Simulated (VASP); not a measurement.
## CsCl (strained rocksalt), r²SCAN single-point calculation: the unnamed code's output and VASP's

```
Cs Cl
1.0
     0.00000    3.50229    3.37200
     3.50229    0.00000    3.37200
     3.50229    3.50229    0.00000
Cs Cl
1 1
Direct
  0.00000 0.00000 0.00000
  0.50000 0.50000 0.50000
```

The unnamed code printed

```
SCF 1 converged in 6 iterations: F = -6773.915177 eV  dr2 = 1.09e-8
  greatest PAW one-centre occupation: 0.929 electrons in one spin orbital (limit 2), on the Cl atom at site 1 (counted from 0), in its partial waves of l = 0
NSCF: frozen V_eff on 7 k-points
SCF converged after 6 iterations
Free energy (F): -6773.915177 eV
Harris-Foulkes:  -6773.915177 eV  (|F-HF|=4.65e-9)
Internal energy: -6773.915177 eV  (E = F + TS)
E sigma→0 (E₀):  -6773.915177 eV
Fermi energy:    1.139559 eV
--- Per-component energies (eV) ---
  E_band       = -83.451379
  E_kinetic    = 304.554315
  E_local      = -520.176813  (includes V_loc(G=0)·N_el)
  E_nonlocal   = 57.522593
  E_hartree    = 175.048276
  E_xc         = -267.963315
  E_vxc        = -274.389462  (∫ρ·V_xc dr)
  E_paw        = -5759.810495  (= ΣΔE_a)
  E_vpaw       = -15.040642  (= ΣTr[D̂ρ^β])
  E_aug_tail   = 0.000036  (compensation charges beyond the density's cutoff)
  E_vtau       = 13.983183  (kinetic-family band-sum trace: ∫τ·v_τ [+ j·A + Jᵃ·Aᵃ] dr)
  E_ewald      = -763.003247
  E_core_change = -0.086528  (= ΣΔE_core)
  E_smearing   = -0.000000  (= −TS)
  E_closure    = 0.000000  (closes the sum)
  Σ components = -6773.915177   (vs F -6773.915177, Δ=0.00e0)
--- Forces (eV/Å), atoms counted from 1 ---
  atom   1  Cs    -0.00000000     0.00000000     0.00000000
  atom   2  Cl     0.00000000     0.00000000    -0.00000000
  max |Σ_I F_I| component: 1.18e-29 eV/Å
--- Stress (GPa, compression-positive) ---
        0.198373       0.000000       0.000000
        0.000000       0.198373      -0.000000
        0.000000       0.000000       1.671096
  P = ⅓ Tr σ = 0.6893 GPa (6.893 kbar)
--- Band table (eV; the first three rows and the last of 30) ---
  k-point 0: bands = ["-18.2960", "-11.4288", "-4.6682", "-4.6429", "-4.6429", "0.9663", "0.9663", "1.0646", "6.6179", "8.5544", "8.5544", "8.7701"]
  k-point 1: bands = ["-18.2847", "-11.4492", "-4.6786", "-4.6544", "-4.6507", "0.8041", "0.8780", "0.9273", "7.2023", "8.4519", "8.8855", "9.0145"]
  k-point 2: bands = ["-18.2619", "-11.4902", "-4.7343", "-4.6660", "-4.6416", "0.4899", "0.7111", "0.7113", "8.2851", "8.6981", "9.7676", "9.8522"]
  k-point 29: bands = ["-18.2358", "-11.4474", "-5.1500", "-4.8569", "-4.8569", "1.0136", "1.0136", "1.1396", "6.8719", "9.3115", "10.8361", "10.8756"]
```

The two codes use different PAW datasets and cutoffs. VASP's cell holds 16 valence electrons and the unnamed code's 16. The unnamed code's stress includes a Pulay correction; VASP's doesn't.

Question: What does VASP give for the same cell and level of theory?

Answer: gap between bands v and c 5.47 eV; least direct gap 5.53 eV; pressure 0.7 GPa.

From OUTCAR

```
k-points           NKPTS =     30   k-points in BZ     NKDIM =     30   number of bands    NBANDS=     15

   NELECT =      16.0000    total number of electrons

   dimension x,y,z NGX =    36 NGY =   36 NGZ =   40
   dimension x,y,z NGXF=    72 NGYF=   72 NGZF=   80

  energy-cutoff  :      520.00
  volume of cell :       82.72
      direct lattice vectors                 reciprocal lattice vectors
     0.000000000  3.502289717  3.372004539    -0.142763746  0.142763746  0.148279753
     3.502289717  0.000000000  3.372004539     0.142763746 -0.142763746  0.148279753
     3.502289717  3.502289717  0.000000000     0.142763746  0.142763746 -0.148279753

 k-points in reciprocal lattice and weights: KPOINTS created by Atomic Simulation Env
   0.00000000  0.00000000  0.00000000       0.005
   0.16666667 -0.00000000  0.00000000       0.037
   0.33333333 -0.00000000  0.00000000       0.037
   0.50000000  0.00000000  0.00000000       0.019
   0.16666667  0.16666667  0.00000000       0.009
   0.33333333  0.16666667  0.00000000       0.037
   0.50000000  0.16666667  0.00000000       0.037
  -0.33333333  0.16666667  0.00000000       0.037
   ...

 E-fermi :  -1.5526

 k-point     1 :       0.0000    0.0000    0.0000
  band No.  band energies     occupation
      1     -21.1389      2.00000
      2     -14.2582      2.00000
      3      -7.4945      2.00000
      4      -7.4707      2.00000
      5      -7.4707      2.00000
      6      -1.8505      2.00000
      7      -1.8505      2.00000
      8      -1.7506      2.00000
      9       3.7842      0.00000
     10       5.7359      0.00000
     11       5.7359      0.00000
     12       5.9505      0.00000
     13       6.8060      0.00000
     14       7.0634      0.00000
     15       9.3741      0.00000

 k-point     2 :       0.1667   -0.0000    0.0000
  band No.  band energies     occupation
      1     -21.1277      2.00000
      2     -14.2785      2.00000
      3      -7.5059      2.00000
      4      -7.4814      2.00000
      5      -7.4786      2.00000
      6      -2.0146      2.00000
      7      -1.9408      2.00000
      8      -1.8906      2.00000
      9       4.3690      0.00000
     10       5.6428      0.00000
     11       6.0729      0.00000
     12       6.2009      0.00000
     13       7.2174      0.00000
     14       7.5076      0.00000
     15      10.3969      0.00000

 k-point     3 :       0.3333   -0.0000    0.0000
  band No.  band energies     occupation
      1     -21.1050      2.00000
      2     -14.3192      2.00000
      3      -7.5622      2.00000
      4      -7.4940      2.00000
      5      -7.4685      2.00000
      6      -2.3324      2.00000
      7      -2.1112      2.00000
      8      -2.1111      2.00000
      9       5.4570      0.00000
     10       5.8919      0.00000
     11       6.9603      0.00000
     12       7.0443      0.00000
     13       8.2828      0.00000
     14       8.6225      0.00000
     15      11.0538      0.00000

 k-point     4 :       0.5000    0.0000    0.0000
  band No.  band energies     occupation
      1     -21.0935      2.00000
      2     -14.3397      2.00000
      3      -7.5913      2.00000
      4      -7.5015      2.00000
      5      -7.4607      2.00000
      6      -2.4761      2.00000
      7      -2.2110      2.00000
      8      -2.1919      2.00000
      9       5.7126      0.00000
     10       6.5732      0.00000
     11       7.6356      0.00000
     12       7.7337      0.00000
     13       9.6571      0.00000
     14       9.8321      0.00000
     15       9.8516      0.00000

 k-point     5 :       0.1667    0.1667    0.0000
  band No.  band energies     occupation
      1     -21.1226      2.00000
      2     -14.2873      2.00000
      3      -7.5239      2.00000
      4      -7.5239      2.00000
      5      -7.4414      2.00000
      6      -2.1879      2.00000
      7      -1.8600      2.00000
      8      -1.8600      2.00000
      9       4.4108      0.00000
     10       5.2307      0.00000
     11       6.4741      0.00000
     12       6.4741      0.00000
     13       7.0546      0.00000
     14       8.0686      0.00000
     15      10.7714      0.00000

 k-point     6 :       0.3333    0.1667    0.0000
  band No.  band energies     occupation
      1     -21.1037      2.00000
      2     -14.3101      2.00000
      3      -7.5831      2.00000
      4      -7.5588      2.00000
      5      -7.4979      2.00000
      6      -2.3094      2.00000
      7      -1.9789      2.00000
      8      -1.9418      2.00000
      9       5.0248      0.00000
     10       5.3056      0.00000
     11       7.2534      0.00000
     12       7.3245      0.00000
     13       7.7526      0.00000
     14       8.8109      0.00000
     15      11.4021      0.00000

 ...

  Total        0.1053074      0.1053074      0.8826595      0.0000000      0.0000000      0.0000000
  in kB        2.0396099      2.0396099     17.0954878      0.0000000      0.0000000      0.0000000
  external PRESSURE =       7.0582358 kB  Pullay stress =       0.0000000 kB

 POSITION                                       TOTAL-FORCE (eV/Angst)
 -----------------------------------------------------------------------------------
      0.00000      0.00000      0.00000         0.000000      0.000000      0.000000
      3.50229      3.50229      3.37200         0.000000      0.000000     -0.000000
 -----------------------------------------------------------------------------------
    total drift:                                0.000000      0.000000      0.000000

  FREE ENERGIE OF THE ION-ELECTRON SYSTEM (eV)
  ---------------------------------------------------
  free  energy   TOTEN  =       -35.5017384206 eV

  energy  without entropy=      -35.5017384206  energy(sigma->0) =      -35.50173842
```

Run time: the r2SCAN single point behind this (2 atoms in its input) took 2 min (wall time) on one MPI rank of Intel Xeon Platinum 8488C. Command: `mpirun -np 1 vasp_std`. The host was shared with other jobs, which can slow a run.
